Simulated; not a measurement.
**Energy ranking of LiBe2 structures**

The calculation used DFT PBE, scalar-relativistic, plane waves, PAW. All cells share a 420 eV cutoff and Γ-centred k meshes spaced at most about 0.3 Å⁻¹ (about 0.25 or finer for metals, 2π included). No spin polarisation.

Formation energies are uncorrected and refer to the elements' standard structures at the same level.

All energies are static (0 K, no zero-point motion). Larger cells and other orderings weren't all tried, so the list isn't exhaustive. The k mesh leaves some 4 meV/atom of noise in the energy of each metallic cell.

Invented guesses were relaxed alike, and ends that match in structure were merged. ΔE counts from the first row. Coordination counts all near atoms (those within 1.25 times the shortest distance at each site; a plus sign parts nearer from farther groups; a slash parts the counts of unlike sites). The ends were matched against large subsets of the Crystallography Open Database and the Materials Project, so a missing match doesn't prove that a structure is unreported.

```
#                     reached from                type and space group  atoms  Å³/atom         coordination  ΔE (meV/atom)  gap on mesh (eV)  in databases
1   cubic Laves (C15) type (Fd-3m)  cubic Laves (C15), Fd-3m (No. 227)      6     10.1        Li 16, Be 6+6              0              0.00      no match
2    ordered superstructure of bcc                     P-3m1 (No. 164)      3      9.4        Li 8+6, Be 14             38              0.00      no match
3  ordered superstructure of omega                     P-6m2 (No. 187)      3      9.4  Li 5+6, Be 5+6/2+12             49              0.00      no match
4                ZrSi2 type (Cmcm)                       Cmcm (No. 63)      6      9.5         Li 14, Be 14             51              0.00      no match
5               HfH2 type (I4/mmm)                    I4/mmm (No. 139)      3     13.3         Li 8, Be 2+4            708              0.00      no match
```

The lowest: Space group Fd-3m (No. 227), cubic, a = 6.244 Å. Around Li lie 12 Be at 2.59 Å and 4 Li at 2.70 Å; Be has 6 Be at 2.21 Å and 6 Li at 2.59 Å. Its energy over the elements is +0.10 eV/atom. A positive value: parting into the elements would lower its energy. An observed structure of this formula, if there is one, may be missing.

```yaml
crystal:
  lattice:
    - [0.00000, 3.12183, 3.12183]
    - [3.12183, 0.00000, 3.12183]
    - [3.12183, 3.12183, 0.00000]
  atoms:
    - { symbol: Li, position: [0.00000, 0.00000, 0.00000] }
    - { symbol: Li, position: [0.25000, 0.25000, 0.25000] }
    - { symbol: Be, position: [0.62500, 0.62500, 0.62500] }
    - { symbol: Be, position: [0.12500, 0.62500, 0.62500] }
    - { symbol: Be, position: [0.62500, 0.62500, 0.12500] }
    - { symbol: Be, position: [0.62500, 0.12500, 0.62500] }
```

The second: Space group P-3m1 (No. 164), trigonal, a = 3.844 Å, c = 2.199 Å. Around Li lie 2 Li at 2.20 Å, 6 Be at 2.31 Å and 6 Be at 2.71 Å; Be is surrounded by 2 Be at 2.20 Å, 3 Li at 2.31 Å, 3 Be at 2.40 Å, 3 Be at 2.56 Å and 3 Li at 2.71 Å. Counting all near atoms, the first has Li 16, Be 6+6 and the second has Li 8+6, Be 14. Shaken at random and relaxed again, row 2 came back. Cells without such a test can be saddle points. Some candidate types were left out of the draw beforehand, so a known form may be missing.
